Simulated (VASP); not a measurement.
# InSe: self-consistent run

InSe, R3m (no. 160), 4 atoms in the cell. TPSS; PAW potentials In_d, Se (PBE set).

What the run is for: energy.

## Input

INCAR:
```
ADDGRID = F
ALGO = Normal
EDIFF = 1E-6
EFERMI = MIDGAP
ENCUT = 620
GGA_COMPAT = F
ISIF = 2
ISMEAR = 0
KPAR = 8
LASPH = T
LCHARG = F
LMIXTAU = T
LREAL = F
LWAVE = F
METAGGA = TPSS
NBANDS = 31
NELM = 120
PREC = Accurate
SIGMA = 0.03
```

KPOINTS:
```
Automatic mesh
0
Gamma
  7 7 7
  0 0 0
```

POSCAR:
```
InSe
1.0
    2.0000000000      1.1547005384      8.5666000000
   -2.0000000000      1.1547005384      8.5666000000
    0.0000000000     -2.3094010768      8.5666000000
In Se
2 2
Direct
    0.8886000000      0.8886000000      0.8886000000
    0.0000000000      0.0000000000      0.0000000000
    0.1719000000      0.1719000000      0.1719000000
    0.3854747200      0.3854747200      0.3854747200
```

Commands:
```
cat potpaw_PBE.64/In_d/POTCAR potpaw_PBE.64/Se/POTCAR > POTCAR
mpirun -np 8 vasp_std > vasp.out
```

## Result

- Pressure (GPa): 0.90
- Gap on the mesh (eV): 0.901
- Fermi level (eV): 4.101

Levels at the zone centre (eV from the valence top there):

| 1 | 2 | 3 |
|---|---|---|
| 0.000 | 0.000 | 2.872 |

The largest force is 0.462 eV/A.

VASP 6.6.1 took 1250 s on 8 cores (AMD EPYC 7R13 (Zen 3)), a shared host.
